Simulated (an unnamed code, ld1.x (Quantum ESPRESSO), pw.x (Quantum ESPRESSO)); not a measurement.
# Equation-of-state test of one PAW potential (fluorine (F))

fluorine, PAW, made with ld1.x (Quantum ESPRESSO) 7.5 (PBE, scalar-relativistic). Core [He], reference 2s1 2p6. Waves: 2s (bound): rcut 0.50, rcutus 0.55 bohr; 2s channel at 3 Ry: rcut 0.50, rcutus 0.55 bohr; 2p (bound): rcut 1.45, rcutus 1.80 bohr; 2p channel at -0.45 Ry: rcut 1.45, rcutus 1.80 bohr. Local part: all-electron potential smoothed inside 0.60 bohr (lloc = -1). Core correction: Bessel-smoothed model core inside 0.55 bohr. Augmentation charge: BG, radius 0.55 bohr.

Atomic tests: cutoffs needed: 90 Ry and 140 Ry (the cutoffs (Ry, on a coarse ladder) from which the occupation-weighted sum of valence levels, in a spherical-Bessel basis at the reference potential, stays within 10 and 1 mRy of its value at 400 Ry); ghost test: no extra level below or beside the all-electron valence levels (s, p, d, f tested) (spherical-Bessel basis up to 400 Ry, 20 bohr box); configuration tests: test run stopped at test 1 of 7 (negative rho).

Crystal test: bcc F in pw.x 7.5, no spin, 17³ k-points, Fermi–Dirac smearing 0.01 Ry, cutoffs 170/900 Ry. The lattice is a test structure that the element need not adopt, and mesh and smearing are coarse.

pw.x input:

```
&control
  calculation='scf', prefix='x', pseudo_dir='./', outdir='./tmp', tstress=.true., disk_io='none'
/
&system
  ibrav=0, nat=1, ntyp=1, ecutwfc=170, ecutrho=900, nbnd=11,
  occupations='smearing', smearing='fd', degauss=0.01
/
&electrons
  conv_thr=1e-09, mixing_beta=0.4, electron_maxstep=70
/
ATOMIC_SPECIES
F 1.0 F.UPF
CELL_PARAMETERS angstrom
  -1.37197683 1.37197683 1.37197683
  1.37197683 -1.37197683 1.37197683
  1.37197683 1.37197683 -1.37197683
ATOMIC_POSITIONS crystal
F 0.0000 0.0000 0.0000
K_POINTS automatic
17 17 17 0 0 0
```

```bash
pw.x < F.scf.in > F.scf.out
```

Q: How does the run end?

A: Failed: no self-consistency to 1e-9 Ry within 70 iterations. Atomic configuration tests: test run stopped at test 1 of 7 (negative rho). The log shows:

```
     Exchange-correlation= SLA  PW   PBX  PBC
     number of k points=   165  Fermi-Dirac smearing, width (Ry)=  0.0100
     negative rho (up, down):  1.955E+00 0.000E+00
     iteration #  1     ecut=   170.00 Ry     beta= 0.40
     negative rho (up, down):  1.789E+00 0.000E+00
     total energy              =     -62.29929953 Ry
     estimated scf accuracy    <       0.46521622 Ry
     iteration #  2     ecut=   170.00 Ry     beta= 0.40
     negative rho (up, down):  1.621E+00 0.000E+00
     total energy              =     -62.54165709 Ry
     estimated scf accuracy    <       0.27931449 Ry
     iteration #  3     ecut=   170.00 Ry     beta= 0.40
     negative rho (up, down):  1.151E+00 0.000E+00
     total energy              =       3.78808995 Ry
     estimated scf accuracy    <       2.76654812 Ry
     iteration #  4     ecut=   170.00 Ry     beta= 0.40
     negative rho (up, down):  1.357E+00 0.000E+00
     total energy              =     -62.35345565 Ry
     estimated scf accuracy    <       0.39130617 Ry
     [... 62 iterations left out ...]
     iteration # 67     ecut=   170.00 Ry     beta= 0.40
     negative rho (up, down):  1.152E+00 0.000E+00
     total energy              =    -243.09806609 Ry
     estimated scf accuracy    <       3.35697589 Ry
     iteration # 68     ecut=   170.00 Ry     beta= 0.40
     negative rho (up, down):  1.155E+00 0.000E+00
     total energy              =      13.71344205 Ry
     estimated scf accuracy    <       3.30566494 Ry
     iteration # 69     ecut=   170.00 Ry     beta= 0.40
     negative rho (up, down):  1.107E+00 0.000E+00
     total energy              =     -62.36035836 Ry
     estimated scf accuracy    <       0.00013164 Ry
     iteration # 70     ecut=   170.00 Ry     beta= 0.40
     negative rho (up, down):  1.135E+00 0.000E+00
     total energy              =     397.85600301 Ry
     estimated scf accuracy    <       3.31825587 Ry
     convergence NOT achieved after  70 iterations: stopping
     Message from routine punch:
     Nothing written, as per user request (disk_io='none')
```
